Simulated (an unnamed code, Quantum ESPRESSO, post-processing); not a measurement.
# 2H-WSe2, layer by layer, part 3 of 9

What does each added layer of 2H-WSe2 bring in screening, and what does it do to the gap?

Quantum ESPRESSO 7.5; plane-wave DFT, LDA, GBRV ultrasoft pseudopotentials; geometry by the unnamed code with PAW datasets.

So far. Step 3 (Self-consistent run, 1 layer: no field): The run needed 11 iterations to bring the estimated error under 1e-09 Ry; the largest force on any atom, held or free, is 0.66 eV/Å. Step 6 (Potential by pp.x, 1 layer): The slope in the vacuum is 0.100 eV/Å for an applied 0.10 V/Å, as it should be.

### 7. Band structure, 1 layer: no field

The density is frozen and the levels are solved along a path.

Contents of n1.f0.bands.in:

```
&control
  prefix = 'n1.f0.bands'
  outdir = './out'
  pseudo_dir = './pseudo'
  calculation = 'bands'
  tefield = .true.
  dipfield = .true.
/
&system
  ibrav = 0
  nat = 3
  ntyp = 2
  ecutwfc = 40
  ecutrho = 200
  occupations = 'smearing'
  smearing = 'fd'
  degauss = 0.004
  edir = 3
  emaxpos = 0.97
  eopreg = 0.04
  eamp = 0.0
  nbnd = 17
/
&electrons
  conv_thr = 1e-07
  mixing_beta = 0.4
  electron_maxstep = 120
  mixing_mode = 'local-TF'
/
ATOMIC_SPECIES
  Se  78.9710  se_lda_v1.uspp.F.UPF
  W   183.8400  w_lda_v1.2.uspp.F.UPF
CELL_PARAMETERS angstrom
  3.32000811389681 0.00000000000000 -0.00000000000000
  -1.66000405694841 2.87521136740510 -0.00000000000000
  -0.00000000000000 -0.00000000000000 20.74034793390000
ATOMIC_POSITIONS crystal
  Se  0.333333333333 0.666666666667 0.419064416500
  W   -0.000000000000 -0.000000000000 0.499999999521
  Se  0.333333333333 0.666666666667 0.580935583979
K_POINTS crystal_b
4
  0.0000000000 0.0000000000 0.0000000000 12
  0.5000000000 0.0000000000 0.0000000000 12
  0.3333333333 0.3333333333 0.0000000000 12
  0.0000000000 0.0000000000 0.0000000000 1
```

Command:

```
> cp -r out/n1.f0.save out/n1.f0.bands.save
> cp out/n1.f0.xml out/n1.f0.bands.xml
> OMP_NUM_THREADS=1 mpirun -n 8 pw.x -nk 8 -in n1.f0.bands.in > n1.f0.bands.out
```

Output:

```text
[banner, memory and clock lines left out]
Program PWSCF v.7.5 starts

          URL

     Presently no symmetry can be used with electric field

     Atomic positions and unit cell read from directory:
     ./out/n1.f0.bands.save/

     G-vector sticks info

     bravais-lattice index     =            0
     lattice parameter (alat)  =       6.2739  a.u.
     unit-cell volume          =    1336.0465 (a.u.)^3
     number of atoms/cell      =            3
     number of atomic types    =            2
     number of electrons       =        26.00
     number of Kohn-Sham states=           17
     kinetic-energy cutoff     =      40.0000  Ry
     charge density cutoff     =     200.0000  Ry
     Exchange-correlation= SLA  PZ   NOGX NOGC
                           (   1   1   0   0   0   0   0)

     celldm(1)=   6.273906  celldm(2)=   0.000000  celldm(3)=   0.000000
     celldm(4)=   0.000000  celldm(5)=   0.000000  celldm(6)=   0.000000

     crystal axes: (cart. coord. in units of alat)
               a(1) = (   1.000000   0.000000  -0.000000 )
               a(2) = (  -0.500000   0.866025  -0.000000 )
               a(3) = (  -0.000000  -0.000000   6.247077 )

     reciprocal axes: (cart. coord. in units 2 pi/alat)
               b(1) = (  1.000000  0.577350  0.000000 )
               b(2) = (  0.000000  1.154701  0.000000 )
               b(3) = (  0.000000  0.000000  0.160075 )

     PseudoPot. # 1 for Se read from file:
     ./pseudo/se_lda_v1.uspp.F.UPF
     Pseudo is Ultrasoft + core correction, Zval =  6.0
     Generated by new atomic code, or converted to UPF format
     Using radial grid of  877 points,  6 beta functions with:
                l(1) =   0
                l(2) =   0
                l(3) =   1
                l(4) =   1
                l(5) =   2
                l(6) =   2
     Q(r) pseudized with  8 coefficients,  rinner =    1.300   1.300   1.300
                                                       1.300   1.300

     PseudoPot. # 2 for W  read from file:
     ./pseudo/w_lda_v1.2.uspp.F.UPF
     Pseudo is Ultrasoft + core correction, Zval = 14.0
     Generated by new atomic code, or converted to UPF format
     Using radial grid of  923 points,  8 beta functions with:
                l(1) =   0
                l(2) =   0
                l(3) =   0
                l(4) =   1
                l(5) =   1
                l(6) =   2
                l(7) =   2
                l(8) =   3
     Q(r) pseudized with  6 coefficients,  rinner =    1.350   1.350   1.350
                                                       1.350   1.350   1.350
                                                       1.350

     atomic species   valence    mass     pseudopotential
     Se                6.00    78.97100     Se( 1.00)
     W                14.00   183.84000     W ( 1.00)

     No symmetry found

   Cartesian axes

     site n.     atom                  positions (alat units)
         1        Se     tau(   1) = (  -0.0000000   0.5773503   2.6179279  )
         2        W      tau(   2) = (   0.0000000  -0.0000000   3.1235387  )
         3        Se     tau(   3) = (  -0.0000000   0.5773503   3.6291496  )

     number of k points=    37  Fermi-Dirac smearing, width (Ry)=  0.0040
                       cart. coord. in units 2pi/alat
        k(    1) = (   0.0000000   0.0000000   0.0000000), wk =   0.0540541
        k(    2) = (   0.0416667   0.0240563   0.0000000), wk =   0.0540541
        k(    3) = (   0.0833333   0.0481125   0.0000000), wk =   0.0540541
        k(    4) = (   0.1250000   0.0721688   0.0000000), wk =   0.0540541
        k(    5) = (   0.1666667   0.0962250   0.0000000), wk =   0.0540541
        k(    6) = (   0.2083333   0.1202813   0.0000000), wk =   0.0540541
        k(    7) = (   0.2500000   0.1443376   0.0000000), wk =   0.0540541
        k(    8) = (   0.2916667   0.1683938   0.0000000), wk =   0.0540541
        k(    9) = (   0.3333333   0.1924501   0.0000000), wk =   0.0540541
        k(   10) = (   0.3750000   0.2165064   0.0000000), wk =   0.0540541
        k(   11) = (   0.4166667   0.2405626   0.0000000), wk =   0.0540541
        k(   12) = (   0.4583333   0.2646189   0.0000000), wk =   0.0540541
        k(   13) = (   0.5000000   0.2886751   0.0000000), wk =   0.0540541
        k(   14) = (   0.4861111   0.3127314   0.0000000), wk =   0.0540541
        k(   15) = (   0.4722222   0.3367877   0.0000000), wk =   0.0540541
        k(   16) = (   0.4583333   0.3608439   0.0000000), wk =   0.0540541
        k(   17) = (   0.4444444   0.3849002   0.0000000), wk =   0.0540541
        k(   18) = (   0.4305556   0.4089564   0.0000000), wk =   0.0540541
        k(   19) = (   0.4166667   0.4330127   0.0000000), wk =   0.0540541
        k(   20) = (   0.4027778   0.4570690   0.0000000), wk =   0.0540541
        k(   21) = (   0.3888889   0.4811252   0.0000000), wk =   0.0540541
        k(   22) = (   0.3750000   0.5051815   0.0000000), wk =   0.0540541
        k(   23) = (   0.3611111   0.5292377   0.0000000), wk =   0.0540541
        k(   24) = (   0.3472222   0.5532940   0.0000000), wk =   0.0540541
        k(   25) = (   0.3333333   0.5773503   0.0000000), wk =   0.0540541
        k(   26) = (   0.3055556   0.5292377   0.0000000), wk =   0.0540541
        k(   27) = (   0.2777778   0.4811252   0.0000000), wk =   0.0540541
        k(   28) = (   0.2500000   0.4330127   0.0000000), wk =   0.0540541
        k(   29) = (   0.2222222   0.3849002   0.0000000), wk =   0.0540541
        k(   30) = (   0.1944444   0.3367877   0.0000000), wk =   0.0540541
        k(   31) = (   0.1666667   0.2886751   0.0000000), wk =   0.0540541
        k(   32) = (   0.1388889   0.2405626   0.0000000), wk =   0.0540541
        k(   33) = (   0.1111111   0.1924501   0.0000000), wk =   0.0540541
        k(   34) = (   0.0833333   0.1443376   0.0000000), wk =   0.0540541
        k(   35) = (   0.0555556   0.0962250   0.0000000), wk =   0.0540541
        k(   36) = (   0.0277778   0.0481125   0.0000000), wk =   0.0540541
        k(   37) = (   0.0000000   0.0000000   0.0000000), wk =   0.0540541

     Dense  grid:    63855 G-vectors     FFT dimensions: (  30,  30, 180)

     Smooth grid:    45745 G-vectors     FFT dimensions: (  25,  25, 160)

     The potential is recalculated from file :
     ./out/n1.f0.bands.save/charge-density

     negative rho (up, down):  6.672E-02 0.000E+00

     Adding external electric field

     Computed dipole along edir(3) :
        Dipole                0.0001 Ry au,          0.0003 Debye
        Dipole field          0.0000 Ry au,

        Potential amp.       -0.0001 Ry
        Total length         37.6258 bohr

[...]
-2.8070  -2.7046  -1.7755  -1.7064  -0.8358   2.3110   2.4105   2.4341
     2.5217

          k = 0.0833 0.0481 0.0000 (  5721 PWs)   bands (ev):

   -74.5631 -38.7661 -38.6682 -38.6573 -15.1064 -13.9334  -6.4764  -3.1416
    -2.8809  -2.7335  -1.9017  -1.6735  -0.8614   2.1069   2.1396   2.4253
     2.5634

          k = 0.1250 0.0722 0.0000 (  5709 PWs)   bands (ev):

   -74.5624 -38.7628 -38.6850 -38.6612 -14.9842 -13.8721  -6.3182  -3.4804
    -3.1222  -2.6155  -2.0862  -1.6928  -0.9226   1.7931   1.9875   2.2859
     2.7486

          k = 0.1667 0.0962 0.0000 (  5729 PWs)   bands (ev):

   -74.5615 -38.7588 -38.7071 -38.6664 -14.8192 -13.7895  -6.1106  -3.8870
    -3.4077  -2.4605  -2.3035  -1.7908  -1.0393   1.5477   1.9369   2.1274
     2.9587

          k = 0.2083 0.1203 0.0000 (  5717 PWs)   bands (ev):

   -74.5604 -38.7539 -38.7323 -38.6725 -14.6176 -13.6893  -5.8739  -4.3196
    -3.7291  -2.5310  -2.2791  -1.9479  -1.2150   1.4133   1.9741   2.0081
     3.1671

          k = 0.2500 0.1443 0.0000 (  5723 PWs)   bands (ev):

   -74.5592 -38.7594 -38.7489 -38.6790 -14.3882 -13.5761  -5.6579  -4.7215
    -4.0779  -2.7520  -2.1223  -2.0851  -1.4199   1.3937   1.8468   2.1744
     3.3546

          k = 0.2917 0.1684 0.0000 (  5717 PWs)   bands (ev):

   -74.5581 -38.7862 -38.7437 -38.6855 -14.1423 -13.4564  -5.6251  -4.9364
    -4.4367  -2.9541  -2.2797  -1.8952  -1.5994   1.4650   1.7606   2.3943
     3.5106

          k = 0.3333 0.1925 0.0000 (  5725 PWs)   bands (ev):

   -74.5570 -38.8111 -38.7390 -38.6916 -13.8950 -13.3382  -5.8899  -4.8626
    -4.7805  -3.1286  -2.4046  -1.7255  -1.7000   1.5965   1.7229   2.6265
     3.6317

          k = 0.3750 0.2165 0.0000 (  5723 PWs)   bands (ev):

   -74.5561 -38.8325 -38.7348 -38.6968 -13.6651 -13.2307  -6.2208  -5.0825
    -4.7370  -3.2696  -2.4947  -1.6953  -1.5893   1.7297   1.7622   2.8358
     3.7194

          k = 0.4167 0.2406 0.0000 (  5725 PWs)   bands (ev):

   -74.5554 -38.8490 -38.7315 -38.7008 -13.4751 -13.1440  -6.5012  -5.3181
    -4.6556  -3.3730  -2.5540  -1.6066  -1.4930   1.7641   1.9416   2.9955
     3.7775

          k = 0.4583 0.2646 0.0000 (  5715 PWs)   bands (ev):

   -74.5549 -38.8590 -38.7295 -38.7033 -13.3484 -13.0874  -6.6867  -5.4678
    -4.6189  -3.4360  -2.5871  -1.5012  -1.4369   1.8010   2.1044   3.0924
     3.8103

          k = 0.5000 0.2887 0.0000 (  5712 PWs)   bands (ev):

   -74.5548 -38.8625 -38.7288 -38.7040 -13.3037 -13.0677  -6.7515  -5.5192
    -4.6094  -3.4572  -2.5977  -1.4549  -1.4187   1.8164   2.1792   3.1242
     3.7631

          k = 0.4861 0.3127 0.0000 (  5722 PWs)   bands (ev):

   -74.5548 -38.8620 -38.7288 -38.7052 -13.2998 -13.0653  -6.7405  -5.5210
    -4.6054  -3.4701  -2.5948  -1.6435  -1.2754   1.8155   2.1838   3.1434
     3.7665

          k = 0.4722 0.3368 0.0000 (  5700 PWs)   bands (ev):

   -74.5547 -38.8604 -38.7285 -38.7078 -13.2882 -13.0582  -6.7074  -5.5267
    -4.5935  -3.5057  -2.5880  -1.8932  -1.1552   1.8100   2.1995   3.1986
     3.6238

          k = 0.4583 0.3608 0.0000 (  5698 PWs)   bands (ev):

   -74.5546 -38.8580 -38.7282 -38.7126 -13.2695 -13.0468  -6.6529  -5.5372
    -4.5748  -3.5568  -2.5817  -2.1813  -1.0656   1.7910   2.2307   3.2702
     3.4465

          k = 0.4444 0.3849 0.0000 (  5712 PWs)   bands (ev):

   -74.5545 -38.8547 -38.7279 -38.7192 -13.2444 -13.0317  -6.5778  -5.5535
    -4.5510  -3.6139  -2.5807  -2.4974  -0.9958   1.7504   2.2816   3.1765
     3.4443

          k = 0.4306 0.4090 0.0000 (  5712 PWs)   bands (ev):

   -74.5544 -38.8506 -38.7274 -38.7271 -13.2142 -13.0135  -6.4835  -5.5766
    -4.5243  -3.6681  -2.8292  -2.5885  -0.9356   1.6847   2.3524   2.9751
     3.5744

          k = 0.4167 0.4330 0.0000 (  5704 PWs)   bands (ev):

   -74.5543 -38.8455 -38.7363 -38.7267 -13.1804 -12.9933  -6.3717  -5.6067
    -4.4984  -3.7125  -3.1638  -2.6069  -0.8765   1.5952   2.4397   2.7848
     3.7227

          k = 0.4028 0.4571 0.0000 (  5708 PWs)   bands (ev):

   -74.5541 -38.8397 -38.7464 -38.7261 -13.1447 -12.9723  -6.2452  -5.6429
    -4.4789  -3.7427  -3.4866  -2.6359  -0.8128   1.4867   2.5383   2.6205
     3.8722

          k = 0.3889 0.4811 0.0000 (  5690 PWs)   bands (ev):

   -74.5540 -38.8332 -38.7566 -38.7254 -13.1095 -12.9518  -6.1079  -5.6825
    -4.4770  -3.7776  -3.7573  -2.6735  -0.7419   1.3664   2.4876   2.6420
     4.0113

          k = 0.3750 0.5052 0.0000 (  5668 PWs)   bands (ev):

   -74.5538 -38.8262 -38.7669 -38.7246 -13.0771 -12.9333  -5.9663  -5.7219
    -4.5160  -4.0028  -3.7583  -2.7154  -0.6658   1.2442   2.3881   2.7435
     4.1298

          k = 0.3611 0.5292 0.0000 (  5654 PWs)   bands (ev):

   -74.5537 -38.8192 -38.7767 -38.7241 -13.0504 -12.9183  -5.8324  -5.7561
    -4.6173  -4.1258  -3.7502  -2.7557  -0.5922   1.1338   2.3212   2.8332
     4.2191

          k = 0.3472 0.5533 0.0000 (  5638 PWs)   bands (ev):

   -74.5537 -38.8128 -38.7847 -38.7238 -13.0323 -12.9082  -5.7801  -5.7290
    -4.7340  -4.1681  -3.7398  -2.7862  -0.5351   1.0536   2.2842   2.8985
     4.2737

          k = 0.3333 0.5774 0.0000 (  5646 PWs)   bands (ev):

   -74.5537 -38.8099 -38.7885 -38.7238 -13.0256 -12.9046  -5.7891  -5.6893
    -4.7845  -4.1763  -3.7349  -2.7981  -0.5127   1.0232   2.2730   2.9238
     4.2916

          k = 0.3056 0.5292 0.0000 (  5646 PWs)   bands (ev):

   -74.5538 -38.8174 -38.7777 -38.7242 -13.0572 -12.9211  -5.7973  -5.7460
    -4.6231  -4.1537  -3.7605  -2.7427  -0.6058   1.1424   2.3049   2.8044
     4.2297

          k = 0.2778 0.4811 0.0000 (  5684 PWs)   bands (ev):

   -74.5541 -38.8246 -38.7606 -38.7260 -13.1610 -12.9735  -5.9207  -5.6039
    -4.4370  -3.9977  -3.8226  -2.5876  -0.8130   1.3894   2.3595   2.4905
     4.0887

          k = 0.2500 0.4330 0.0000 (  5694 PWs)   bands (ev):

   -74.5548 -38.8243 -38.7428 -38.7288 -13.3394 -13.0615  -5.9211  -5.3550
    -4.4795  -3.8759  -3.6257  -2.3765  -1.0130   1.5210   2.1814   2.3701
     3.9449

          k = 0.2222 0.3849 0.0000 (  5706 PWs)   bands (ev):

   -74.5557 -38.8155 -38.7329 -38.7255 -13.5799 -13.1788  -5.7808  -5.0066
    -4.6527  -3.8816  -3.2008  -2.1523  -1.1507   1.3717   2.0597   2.2926
     3.8426

          k = 0.1944 0.3368 0.0000 (  5706 PWs)   bands (ev):

   -74.5568 -38.7987 -38.7380 -38.7094 -13.8601 -13.3154  -5.5302  -4.8952
    -4.5835  -3.8103  -2.7996  -1.9462  -1.2382   1.1857   1.9780   2.1441
     3.7551

          k = 0.1667 0.2887 0.0000 (  5716 PWs)   bands (ev):

   -74.5581 -38.7756 -38.7439 -38.6951 -14.1546 -13.4598  -5.3884  -4.9798
    -4.1454  -3.6203  -2.4838  -1.7801  -1.2934   1.1487   1.8852   1.9813
     3.6237

          k = 0.1389 0.2406 0.0000 (  5719 PWs)   bands (ev):

   -74.5595 -38.7499 -38.7486 -38.6826 -14.4402 -13.6008  -5.6489  -4.6063
    -3.7888  -3.2512  -2.3492  -1.6663  -1.2580   1.2534   1.8593   1.8612
     3.4200

          k = 0.1111 0.1925 0.0000 (  5709 PWs)   bands (ev):

   -74.5608 -38.7557 -38.7202 -38.6723 -14.6978 -13.7288  -5.9553  -4.1320
    -3.4993  -2.7747  -2.4140  -1.6081  -1.1124   1.4292   1.8203   1.9726
     3.1578

          k = 0.0833 0.1443 0.0000 (  5717 PWs)   bands (ev):

   -74.5620 -38.7610 -38.6940 -38.6642 -14.9126 -13.8361  -6.2255  -3.6547
    -3.2171  -2.5623  -2.3271  -1.6019  -0.9639   1.6767   1.8932   2.1762
     2.8762

          k = 0.0556 0.0962 0.0000 (  5717 PWs)   bands (ev):

   -74.5629 -38.7652 -38.6726 -38.6586 -15.0735 -13.9168  -6.4334  -3.2348
    -2.9449  -2.7037  -1.9895  -1.6387  -0.8751   2.0120   2.0740   2.3753
     2.6244

          k = 0.0278 0.0481 0.0000 (  5719 PWs)   bands (ev):

   -74.5635 -38.7677 -38.6589 -38.6550 -15.1730 -13.9668  -6.5637  -2.9396
    -2.7989  -2.7260  -1.7928  -1.6977  -0.8381   2.2872   2.3695   2.4499
     2.5097

          k = 0.0000 0.0000 0.0000 (  5683 PWs)   bands (ev):

   -74.5637 -38.7684 -38.6537 -38.6537 -15.2067 -13.9837  -6.6080  -2.8319
    -2.8319  -2.6359  -1.7302  -1.7302  -0.8291   2.3875   2.3875   2.5564
     2.5564

     XML data file, pseudopotentials, collected wavefunctions

```

Numbers from this step:

| Item | Value |
| --- | --- |
| dipole along the normal | 6.25e-5 e·Å |
| valence top, on the run's zero | -0.5127 eV |
| conduction bottom, on the run's zero | 1.023 eV |

Band numbers count within the set of bands kept for display. Electronic bands along the path, in eV, zero at the highest filled level of the SCF mesh; v1 is the highest filled band, c1 the lowest empty one:

```
  point     v4     v3     v2     v1    c1    c2    c3    c4
      Γ  -2.12  -1.22  -1.22  -0.32  2.90  2.90  3.07  3.07
halfway  -2.24  -1.61  -1.57  -0.91  1.91  2.36  2.69  3.87
      M  -2.94  -2.08  -0.94  -0.91  2.33  2.69  3.64  4.28
halfway  -3.20  -2.65  -2.09  -0.36  2.11  2.95  3.30  4.24
      K  -3.66  -3.22  -2.29   0.00  1.54  2.79  3.44  4.80
halfway  -3.11  -1.97  -1.27  -0.78  1.66  2.40  2.49  4.14
      Γ  -2.12  -1.22  -1.22  -0.32  2.90  2.90  3.07  3.07
```

Along this path the valence top lies at K and the conduction bottom at K.

### 8. Polarisability from the dipole between 0 and 0.1 V/A, 1 layer

Numbers from this step:

```
change of slope in the vacuum : 0.09999 eV/Å
polarisability a cell         : 4.227 Å³
sheet polarisability 4πα/A    : 5.565 Å
```

Change of the potential energy, second field less first against z:

```
z (Å)  change of the potential energy, second field less first (eV)
  0.0                                                        -0.379
  0.5                                                        -0.708
  1.0                                                        -0.658
  1.5                                                        -0.608
  2.0                                                        -0.558
  2.5                                                        -0.508
  3.0                                                        -0.458
  3.5                                                        -0.408
  4.0                                                        -0.358
  4.5                                                        -0.308
  5.0                                                        -0.258
  5.5                                                        -0.208
  6.0                                                        -0.159
  6.5                                                        -0.112
  7.0                                                       -0.0692
  7.5                                                       -0.0358
  8.0                                                       -0.0169
  8.5                                                      -0.00867
  9.0                                                      -0.00505
  9.5                                                      -0.00437
 10.0                                                      -0.00258
 10.5                                                        9.7e-4
 11.0                                                       0.00389
 11.5                                                       0.00473
 12.0                                                       0.00677
 12.5                                                        0.0127
 13.0                                                        0.0256
 13.5                                                        0.0527
 14.0                                                        0.0921
 14.5                                                         0.138
 15.0                                                         0.186
 15.5                                                         0.236
 16.0                                                         0.286
 16.5                                                         0.336
 17.0                                                         0.386
 17.5                                                         0.436
 18.0                                                         0.486
 18.5                                                         0.536
 19.0                                                         0.586
 19.5                                                         0.636
 20.0                                                         0.686
 20.5                                                        0.0372
```

[end of part 3 of 9]

[Logs are printed without paths, hosts, clocks, repeated set-up lines and the standing remarks that a program may print on its own settings, such as how far it seeks lower states.]

[Hosts, paths, dates, database ids (printed as entryN), source tags and the programs' standing remarks are cut or masked in the printed files.]

[Maps of the electrostatic potential energy from the unnamed code leave out the sawtooth potential of an applied field or a dipole correction, so their vacuum need not be flat; planar profiles and work functions include it.]
